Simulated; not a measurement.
# Run, KCuF$_{3}$

Input file of the program:

```yaml
crystal:
  lattice:
    - [4.04358592, 0.0, 0.0]
    - [0.0, 4.04358592, 0.0]
    - [0.0, 0.0, 4.04358592]
  atoms:
    - { symbol: Cu, position: [0.0, 0.0, 0.0], spin: 1.0 }
    - { symbol: F, position: [0.5, 0.0, 0.0] }
    - { symbol: F, position: [0.0, 0.5, 0.0] }
    - { symbol: F, position: [0.0, 0.0, 0.5] }
    - { symbol: K, position: [0.5, 0.5, 0.5] }
kpoints:
  mp_grid: { grid: [6, 6, 6], shift: [0, 0, 0] }
  band_path:
    path:
      - [0.0, 0.0, 0.0]
      - [0.0, 0.5, 0.0]
      - [0.5, 0.5, 0.0]
      - [0.0, 0.0, 0.0]
      - [0.5, 0.5, 0.5]
      - [0.0, 0.5, 0.0]
      - [0.5, 0.5, 0.5]
      - [0.5, 0.5, 0.0]
    npoints: 20
magnetization:
  spin_polarized: true
scf:
  occupations: { method: fermi_dirac }
  lower_state_search: "off"
  max_iter: 200
hamiltonian:
  pseudopotentials: { kind: paw }
  xc: r2scan
basis:
  ecutwfc: 500
  fft_grid_basis: typed
output:
  forces: true
  stress: true
  eigenvalues: true
  bader: true
  populations: true
  elf: true
  write_potential: true
  volumetric_format: npy
  dos:
    e_range: [-12, 8]
    de: 0.05
    projected: { site_lists: { Cu: [Cu], F: [F], K: [K] } }
  write_density: true
checkpoint:
  read: saved_state
```

Command:

```sh
dft run input.yaml --threads 1 --pin off --max-ram 2560MiB --backend cpu --events-out ev --progress --plain --runs-dir out
```

The saved state is an earlier solution for the same cell, perhaps on another mesh. Magnetic state (reached from a saved solution, and it need not be the lowest): Cu1 up.

Parts of the output:

```
Pseudopotentials: kind: paw
Pseudopotential: Cu, paw, valence charge 19, recommended cutoff 500 eV (meta_gga), Cu.paw
Pseudopotential: F, paw, valence charge 7, recommended cutoff 500 eV (meta_gga), F.paw
Pseudopotential: K, paw, valence charge 9, recommended cutoff 500 eV (meta_gga), K.paw
Functional definition: r2SCAN
  exchange = r2scan_x(k0 = k0, k1 = k1, a1 = a1)
  correlation = r2scan_c
Crystal: 5 atoms, lattice volume = 66.115 Å³
Basis set: ecut = 500 eV, 1743 PW (Γ), exchange–correlation on 120×120×120 points (64 copies of the dense FFT grid, shifted against one another)
Bands: 30, of which v1, the nominal top of the filled ones, is band 25 counted from 1 (24 counted from 0)
Symmetry: 48 space group operations
Space group: Pm-3m (ITA 221), of the structure as read, at distance tolerance 4.0e-5 Å
Magnetic group: BNS 221.92 (UNI 1594), of the structure as read, at distance tolerance 4.0e-5 Å
k-points: 20 of 216
Initial density: read from a saved state, or passed on in memory by an earlier SCF of this step, an earlier step, the calling program or the single point that the run made first
Starting moments: Σ|m| = 1 μB on 1 of 5 sites; this step starts from the density that it was given
Functional: x = r2scan, c = r2scan; τ floored in thin density (d = 2e-4 eV/Å³)
SCF iter   1: F=-10606.1247 eV  Δρ=1.16e-2  dr2=1.10e-2  dr2_τ=5.53e-3  dr2_m=9.44e-3  M=1.000 μB ∫|m|=1.056 μB
SCF iter   2: F=-10606.1313 eV  Δρ=8.20e-3  dr2=5.38e-3  dr2_τ=5.64e-3  dr2_m=4.63e-3  M=1.000 μB ∫|m|=1.051 μB  κ⁻¹=1.0e0(r=1)
SCF iter   3: F=-10606.1340 eV  Δρ=1.84e-3  dr2=5.68e-4  dr2_τ=3.52e-4  dr2_m=5.87e-6  M=1.000 μB ∫|m|=1.049 μB  κ⁻¹=2.0e-1(r=2)
SCF iter   4: F=-10606.1343 eV  Δρ=2.66e-4  dr2=3.02e-5  dr2_τ=5.71e-6  dr2_m=4.40e-6  M=1.000 μB ∫|m|=1.049 μB  κ⁻¹=2.1e-3(r=3)
SCF iter   5: F=-10606.1343 eV  Δρ=1.41e-4  dr2=1.11e-5  dr2_τ=5.91e-7  dr2_m=5.39e-7  M=1.000 μB ∫|m|=1.049 μB
SCF iter   6: F=-10606.1343 eV  Δρ=8.08e-5  dr2=4.51e-6  dr2_τ=3.10e-7  dr2_m=8.91e-8  M=1.000 μB ∫|m|=1.048 μB  κ⁻¹=1.0e0(r=1)
SCF iter   7: F=-10606.1343 eV  Δρ=4.57e-5  dr2=2.16e-6  dr2_τ=1.09e-7  dr2_m=2.40e-8  M=1.000 μB ∫|m|=1.048 μB  κ⁻¹=2.0e-1(r=2)
SCF iter   8: F=-10606.1343 eV  Δρ=1.62e-5  dr2=7.93e-7  dr2_τ=1.16e-8  dr2_m=6.43e-10  M=1.000 μB ∫|m|=1.049 μB  κ⁻¹=4.8e-2(r=3)
SCF iter   9: F=-10606.1343 eV  Δρ=1.27e-5  dr2=2.55e-7  dr2_τ=7.81e-9  dr2_m=1.05e-10  M=1.000 μB ∫|m|=1.049 μB  κ⁻¹=4.4e-3(r=4)
SCF iter  10: F=-10606.1343 eV  Δρ=7.77e-6  dr2=6.64e-8  dr2_τ=3.44e-9  dr2_m=1.05e-9  M=1.000 μB ∫|m|=1.049 μB
Magnetization: 0.9996 μB (24.9998 up, 24.0002 down)
Absolute magnetization: 1.0462 μB (∫|ρ↑−ρ↓|, with the PAW one-centre terms)
Spin contamination: 0.0016 ħ² per cell (⟨S²⟩ above its minimum at these occupations)
Per-site moments (μB) at R_I (Å): [(0.7706, 0.8340), (0.0801, 0.8340), (0.0801, 0.8340), (0.0801, 0.8340), (-0.0010, 1.1794)]
Free energy (F): -10606.1343 eV
Harris-Foulkes:  -10606.1343 eV  (|F-HF|=1.16e-8)
Internal energy: -10606.1009 eV  (E = F + TS)
E sigma→0 (E₀):  -10606.1176 eV
Entropy (-TS):   -0.0334 eV (-6.670 meV/atom)
Fermi energy:    5.8849 eV
--- Per-component energies (eV) ---
  E_band       = -755.2483
  E_kinetic    = 1172.4345
  E_local      = -7939.7713  (includes V_loc(G=0)·N_el)
  E_nonlocal   = 629.2308
  E_hartree    = 3358.2194
  E_xc         = -454.2086
  E_vxc        = -656.5995  (∫ρ·V_xc dr)
  E_paw        = -3074.1594  (= ΣΔE_a)
  E_vpaw       = -721.8125  (= ΣTr[D̂ρ^β])
  E_aug_tail   = 0.0030  (compensation charges beyond the density's cutoff)
  E_vtau       = 44.8431  (kinetic-family band-sum trace: ∫τ·v_τ [+ j·A + Jᵃ·Aᵃ] dr)
  E_ewald      = -4297.2578
  E_core_change = -0.5915  (= ΣΔE_core)
  E_smearing   = -0.0334  (= −TS)
--- Stress (GPa, compression-positive) ---
       -2.1219       0.0000       0.0000
        0.0000      -2.1219       0.0000
        0.0000       0.0000      -2.1219
  P = ⅓ Tr σ = -2.1219 GPa (-21.219 kbar)
--- Löwdin populations: 5 sites ---
  site symbol       q [e]    m [muB]
     0     Cu     17.6060     0.7171
     1      F      7.6774     0.0918
     2      F      7.6774     0.0918
     3      F      7.6774     0.0918
     4      K      8.1695    -0.0014
  spilling = 0.0039 (of n_electrons = 49.0000)
--- Bader charges: 5 sites ---
  site symbol  charge [e]  shift [e]    m [muB]
     0     Cu      1.3955     0.0046     0.7746
     1      F     -0.7649     0.0015     0.0757
     2      F     -0.7649     0.0015     0.0757
     3      F     -0.7649     0.0015     0.0757
     4      K      0.8991     0.0000    -0.0022
```

Absolute energies hang on the potentials; compare differences alone.

Origin: a known structure type with other elements, at an estimated volume, so it need not be a known compound.

Cost: 58 s on 1 thread of Arm Neoverse V1, on a shared host, peak memory 0.64 GiB (start from a saved density).
